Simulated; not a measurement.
Input

```yaml
crystal:
  lattice:
    - [3.5249839455, 0.0, 0.0]
    - [0.0, 3.5249839455, 0.0]
    - [0.0, 0.0, 3.5249839455]
  atoms:
    - { symbol: Ca, position: [0.0, 0.0, 0.0] }
hamiltonian:
  xc: pbe
  pseudopotentials:
    kind: paw_fr
    paw:
      Ca: "pseudopotentials/Ca.paw"
basis:
  ecutwfc: 420
  fft_grid_basis: typed
kpoints:
  mp_grid: { grid: [9, 9, 9], shift: [0, 0, 0] }
magnetization:
  noncollinear: true
  spin_orbit: true
scf:
  occupations: { method: fermi_dirac, width: 0.1 }
```

Terminal output

```
Engine: dft, x86_64-unknown-linux-gnu
Pseudopotentials: kind: paw_fr
Pseudopotential: Ca, paw_fr, valence charge 10, recommended cutoff 420 eV (normal) 
Functional definition: PBE
  parameter kappa = 0.804
  parameter beta = 0.06672455060314922
  exchange = pbe_x(kappa = kappa, mu = beta*pi^2/3)
  correlation = pbe_c(beta = beta)
non-collinear run that drives no moment, with spin-orbit: no starting moment large enough to seed its density (crystal.atoms[].spin), no starting occupations that ask for one, no magnetisation constraint and no magnetic field, so the semilocal B_xc is pinned to zero
Crystal: 1 atoms, lattice volume = 43.800 Å³
Basis set: ecut = 420 eV, 847 PW (Γ)
Bands: 18, of which v1, the nominal top of the filled ones, is band 10 counted from 1 (9 counted from 0)
Symmetry: 48 space group operations + 48 with time reversal
Magnetic group: BNS 221.93 (UNI 1595), of the structure as read, at distance tolerance 3.5e-5 Å
k-points: 35 of 729
Projection manifold: j_resolved (fully-relativistic pseudo-atomic orbitals)
Non-local potential: Ca, projectors of the file, l = 0: 3, l = 1: 4, l = 2: 4
PAW form: soft (Blöchl's): semilocal exchange-correlation on the pseudo side does not see the compensation charge
PAW one-centre angular grid: Ca, 110 points (default); XC on 64 Gauss nodes
Initial density: superposition of atomic densities (chi_scale 0.1, normalization cell)
Initial wavefunctions: pseudopotential atomic-orbital guess
Functional: x = pbe(κ = 0.804, μ = 0.2195149727645171), c = pbe(β = 0.06672455060314922)
SCF iter   1: F=—  HF=-1816.510208 eV  |F-HF|=—  |Δ(HF+E_count)|=         —  Δρ=8.56e-3  dr2=3.63e-2  dr2_m=0.00e0 (ungated)  ethr=3.10e-3  |M|=0.00e0 ∫|m|=0.00e0 μB  |m|>n=0.0e0 m-floor=0.0e0 τ_xc=0.0e0  β_m=0.30  ⟨swp⟩=7.5  Hψ=2024  notcnv=0
SCF iter   2: F=—  HF=-1816.512056 eV  |F-HF|=—  |Δ(HF+E_count)|=   1.85e-3  Δρ=6.84e-3  dr2=2.47e-2  dr2_m=0.00e0 (ungated)  ethr=3.63e-4  |M|=0.00e0 ∫|m|=0.00e0 μB  |m|>n=0.0e0 m-floor=0.0e0 τ_xc=0.0e0  β_m=0.55  ⟨swp⟩=1.2  Hψ=463  notcnv=0
SCF iter   3: F=—  HF=-1816.516841 eV  |F-HF|=—  |Δ(HF+E_count)|=   4.78e-3  Δρ=1.53e-3  dr2=1.58e-3  dr2_m=0.00e0 (ungated)  ethr=2.47e-4  |M|=0.00e0 ∫|m|=0.00e0 μB  |m|>n=0.0e0 m-floor=0.0e0 τ_xc=0.0e0  β_m=0.69  ⟨swp⟩=2.0  Hψ=409  notcnv=0
SCF iter   4: F=—  HF=-1816.517094 eV  |F-HF|=—  |Δ(HF+E_count)|=   2.53e-4  Δρ=1.90e-4  dr2=5.04e-6  dr2_m=0.00e0 (ungated)  ethr=1.58e-5  |M|=0.00e0 ∫|m|=0.00e0 μB  |m|>n=0.0e0 m-floor=0.0e0 τ_xc=0.0e0  β_m=0.77  ⟨swp⟩=2.0  Hψ=457  notcnv=0
SCF iter   5: F=—  HF=-1816.517099 eV  |F-HF|=—  |Δ(HF+E_count)|=   4.74e-6  Δρ=1.90e-5  dr2=1.38e-7  dr2_m=0.00e0 (ungated)  ethr=5.04e-8  |M|=0.00e0 ∫|m|=0.00e0 μB  |m|>n=0.0e0 m-floor=0.0e0 τ_xc=0.0e0  β_m=0.88  ⟨swp⟩=3.0  Hψ=530  notcnv=0
SCF iter   6: F=-1816.517099 eV  HF=-1816.517099 eV  |F-HF|=4.62e-10  |Δ(HF+E_count)|=   1.71e-7  Δρ=2.39e-6  dr2=2.44e-9  dr2_m=0.00e0 (ungated)  ethr=1.00e-9  |M|=0.00e0 ∫|m|=0.00e0 μB  |m|>n=0.0e0 m-floor=0.0e0 τ_xc=0.0e0  ⟨swp⟩=2.0  Hψ=633  notcnv=0
SCF 1 converged in 6 iterations: F = -1816.517099 eV  dr2 = 2.44e-9
SCF converged after 6 iterations
Magnetization: |M| = 0.0000 μB,  M = (+0.0000, +0.0000, +0.0000) μB
Absolute magnetization: 0.0000 μB (∫|m|)
  site 0: m = (+0.0000, +0.0000, +0.0000) μB, |m| = 0.0000 μB  (R = 1.45 Å)
Free energy (F): -1816.517099 eV
Harris-Foulkes:  -1816.517099 eV  (|F-HF|=4.62e-10)
Internal energy: -1816.478420 eV  (E = F + TS)
E sigma→0 (E₀):  -1816.497760 eV
Entropy (-TS):   -0.038679 eV (-38.679 meV/atom)
Fermi energy:    4.606161 eV
--- Per-component energies (eV) ---
  E_band       = -180.125217
  E_kinetic    = 275.739228
  E_local      = -878.848311  (includes V_loc(G=0)·N_el)
  E_nonlocal   = 63.809548
  E_hartree    = 296.495298
  E_xc         = -135.824494
  E_vxc        = -169.294989  (∫ρ·V_xc dr)
  E_paw        = -858.328210  (= ΣΔE_a)
  E_vpaw       = -64.522220  (= ΣTr[D̂ρ^β])
  E_aug_tail   = -0.000006  (compensation charges beyond the density's cutoff)
  E_ewald      = -579.521474
  E_smearing   = -0.038679  (= −TS)
  E_closure    = -0.000000  (closes the sum)
  Σ components = -1816.517099   (vs F -1816.517099, Δ=0.00e0)
```

Cost: the run behind this took 2.9 s on one thread (processor not recorded). The program was a development build.
